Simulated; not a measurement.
# Calculated with an electronic-structure code: Ba₂CoWO₆, single run

input.yaml:

```yaml
crystal:
  lattice:
    - [0.0, 3.956558, 3.956558]
    - [3.956558, 0.0, 3.956558]
    - [3.956558, 3.956558, 0.0]
  atoms:
    - { symbol: Ba, position: [0.25, 0.25, 0.25] }
    - { symbol: Ba, position: [0.75, 0.75, 0.75] }
    - { symbol: Co, position: [0.0, 0.0, 0.0] }
    - { symbol: W, position: [0.5, 0.5, 0.5] }
    - { symbol: O, position: [0.73797, 0.26203, 0.26203] }
    - { symbol: O, position: [0.26203, 0.73797, 0.26203] }
    - { symbol: O, position: [0.26203, 0.73797, 0.73797] }
    - { symbol: O, position: [0.73797, 0.26203, 0.73797] }
    - { symbol: O, position: [0.26203, 0.26203, 0.73797] }
    - { symbol: O, position: [0.73797, 0.73797, 0.26203] }
  symmetry: { tolerance: 0.0003 }
kpoints:
  mp_grid: { grid: [4, 4, 4], shift: [0, 0, 0] }
magnetization:
  spin_polarized: false
scf:
  occupations: { method: fermi_dirac, width: 0.0248 }
hamiltonian:
  pseudopotentials: { kind: paw }
  xc: pbe
basis:
  ecutwfc: "600 eV"
output:
  forces: true
  stress: true
  eigenvalues: true
```

Launch command:

```bash
dft run input.yaml --threads 1 --pin off --max-ram 2560MiB --backend cpu --events-out ev --progress --plain --runs-dir out
```

Origin of the cell: a known structure type with other elements, at an estimated volume, so it need not be a known compound.

Output (shortened):

```
Pseudopotentials: kind: paw
Pseudopotential: Ba, paw, valence charge 10, recommended cutoff 420 eV (normal), Ba.paw
Pseudopotential: Co, paw, valence charge 17, recommended cutoff 420 eV (normal), Co.paw
Pseudopotential: W, paw, valence charge 14, recommended cutoff 420 eV (normal), W.paw
Pseudopotential: O, paw, valence charge 6, recommended cutoff 420 eV (normal), O.paw
Functional definition: PBE
  exchange = pbe_x(kappa = kappa, mu = beta*pi^2/3)
  correlation = pbe_c(beta = beta)
Crystal: 10 atoms, lattice volume = 123.875 Å³
Basis set: ecut = 600 eV, 4111 PW (Γ), exchange–correlation on 90×90×90 points (8 copies of the dense FFT grid, shifted against one another)
Bands: 54, of which v1, the nominal top of the filled ones, is band 44 counted from 1 (43 counted from 0)
Symmetry: 48 space group operations
[… 10 lines left out …]
Initial density: superposition of atomic densities (neutral atoms: chi_scale 0, normalization atom), corrected by the library's trained network
Functional: x = pbe(κ = 0.804, μ = 0.219515), c = pbe(β = 0.066725)
SCF iter   1: F=—  HF=-30821.672287 eV  Δρ=4.35e-3  dr2=2.16e-2  defer=6
SCF iter   2: F=—  HF=-30821.672509 eV  Δρ=1.60e-3  dr2=3.20e-3  defer=24
SCF iter   3: F=—  HF=-30821.672369 eV  Δρ=5.20e-4  dr2=2.77e-4  defer=10
SCF iter   4: F=—  HF=-30821.672352 eV  Δρ=1.04e-4  dr2=9.05e-6  defer=10
SCF iter   5: F=—  HF=-30821.672205 eV  Δρ=4.01e-5  dr2=1.05e-6  defer=10
SCF iter   6: F=-30821.672205 eV  HF=-30821.672205 eV  Δρ=6.04e-6  dr2=3.12e-8
SCF 1 converged in 6 iterations: F = -30821.672205 eV  dr2 = 3.12e-8
SCF converged after 6 iterations
Free energy (F): -30821.672205 eV
Harris-Foulkes:  -30821.672205 eV  (|F-HF|=4.48e-8)
Internal energy: -30821.664907 eV  (E = F + TS)
E sigma→0 (E₀):  -30821.668556 eV
Entropy (-TS):   -0.007298 eV (-0.730 meV/atom)
Fermi energy:    13.918779 eV
--- Per-component energies (eV) ---
  E_band       = -399.705878
  E_kinetic    = 2302.115941
  E_local      = -7292.894453  (includes V_loc(G=0)·N_el)
  E_nonlocal   = 864.955041
  E_hartree    = 2957.489991
  E_xc         = -1210.075108
  E_vxc        = -1287.192355  (∫ρ·V_xc dr)
  E_paw        = -21480.043546  (= ΣΔE_a)
  E_vpaw       = -901.684379  (= ΣTr[D̂ρ^β])
  E_aug_tail   = 0.003709  (compensation charges beyond the density's cutoff)
  E_ewald      = -6963.216482
  E_smearing   = -0.007298  (= −TS)
  Σ components = -30821.672205   (vs F -30821.672205, Δ=0.00e0)
--- Forces (eV/Å), atoms counted from 1 ---
  atom   1  Ba     0.000000     0.000000     0.000000
  atom   2  Ba    -0.000000     0.000000     0.000000
  atom   3  Co    -0.000000     0.000000    -0.000000
  atom   4  W      0.000000    -0.000000     0.000000
  atom   5  O     -2.057632     0.000000     0.000000
  atom   6  O     -0.000000    -2.057632    -0.000000
  atom   7  O      2.057632    -0.000000     0.000000
  atom   8  O      0.000000     2.057632     0.000000
  atom   9  O     -0.000000    -0.000000    -2.057632
  atom  10  O      0.000000     0.000000     2.057632
  max |Σ_I F_I| component: 2.22e-15 eV/Å
--- Stress (GPa, compression-positive) ---
       14.325885      -0.000000       0.000000
       -0.000000      14.325885       0.000000
       -0.000000      -0.000000      14.325885
  P = ⅓ Tr σ = 14.3259 GPa (143.259 kbar)
```

Caveats: no spin polarisation, so a magnetic state may lie lower; no spin-orbit coupling, though heavy elements are present; the k mesh is coarse if the cell is a metal.

The run took 6.4 s on 1 thread of Arm Neoverse V1 (shared host), peak memory 0.49 GiB, from the program's own first density.
